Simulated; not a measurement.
# Strain and the gap of AlInAs2 (ordering on zincblende)

AlInAs2 as one 4-atom ordering (P-4m2) on the zincblende lattice, relaxed with r2SCAN. It is tetragonal, P-4m2 (No. 115); a = 4.161 Å, c = 5.889 Å in the conventional setting, 25.49 Å³ an atom. Al is surrounded by 4 As at 2.48 Å; As is surrounded by 2 Al at 2.48 Å and 2 In at 2.62 Å; In is surrounded by 4 As at 2.62 Å.

The axes x, y and z are those of this cell:
```
CELL_PARAMETERS angstrom
4.16079 0.00000 0.00000
0.00000 4.16079 0.00000
0.00000 0.00000 5.88934
ATOMIC_POSITIONS crystal
Al 0.00000 0.00000 0.00000
As 0.00000 0.50000 0.22853
In 0.50000 0.50000 0.50000
As 0.50000 0.00000 0.77147
```

Unstrained: With PBE the gap is 0.680 eV and direct, at Γ. r2SCAN gives a direct gap of 1.196 eV at Γ. HSE06 gives a direct gap of 1.486 eV at Γ. Meshes: PBE 6×6×4, r2SCAN 6×6×4, HSE06 4×4×4. Strains are changes of length per length. After each strain the atoms were relaxed again with r2SCAN within the symmetry that the strain leaves, so tilts or polar shifts that break it weren't tested; points keep the names that they have in the unstrained zone. These are computed values for a spin-unpolarised cell that may be hypothetical; none is a measurement.

Changes of the least gap in eV (an overlap counts as a negative gap):
```json
{"strain": "biaxial +5.56 % in x and y, z held", "volume change (%)": "+11.4", "space group": "P-4m2", "PBE": "-0.594", "r2SCAN": "-0.644", "HSE06": "-0.700", "energy rise, r2SCAN (meV/atom)": "65.3"}
{"strain": "epitaxial +1.2 % in the xy plane, free normal strain -1.28 %", "volume change (%)": "+1.1", "space group": "P-4m2", "PBE": "-0.035", "r2SCAN": "-0.037", "HSE06": "-0.043", "energy rise, r2SCAN (meV/atom)": "2.2"}
```

Biaxial +5.56 % in x and y, z held. HSE06: the gap goes from 1.486 to 0.786 eV (-0.700 eV); with r2SCAN the top three valence levels at Γ, grouped 2+1 from the top over 288 meV, become 2+1 over 14 meV. Stress change with r2SCAN, compression positive: xx -6.51, yy -6.51, zz -4.06 GPa.

Epitaxial +1.2 % in the xy plane, free normal strain -1.28 %. HSE06: the gap goes from 1.486 to 1.443 eV (-0.043 eV); with r2SCAN the top three valence levels at Γ, grouped 2+1 from the top over 288 meV, become 2+1 over 189 meV. Stress change with r2SCAN, compression positive: xx -1.12, yy -1.12, zz +0.01 GPa.

No spin-orbit coupling is included; it can move band edges with weight on the heavy atoms by tenths of an eV.

The meshes of the hybrids are coarse, so their gaps aren't converged to the digits shown.

The splittings at Γ are without spin-orbit coupling, which regroups them where it is of like size or larger.

Wall times with 4 atoms in the input: PBE single point (2 runs), 3.2 to 3.5 s each on 4 threads; r2SCAN single point (3 runs), 7.7 to 15 s each on 2 to 4 threads; PBE band structure, 10 s on 2 threads; PBE relaxation, 22 s on 2 threads; r2SCAN relaxation, 43 s on 2 threads; HSE06 single point (3 runs), 65 s to 2 min each on 2 to 4 threads. They ran on Arm Neoverse V1 (where recorded). Launch command of the longest: `dft run input.yaml --threads 2 --pin off --max-ram 2211MiB --backend cpu --events-out ev --progress --plain --runs-dir out`. This isn't a like-for-like benchmark. Some hosts were shared, so the times are rough. The program was a development build.
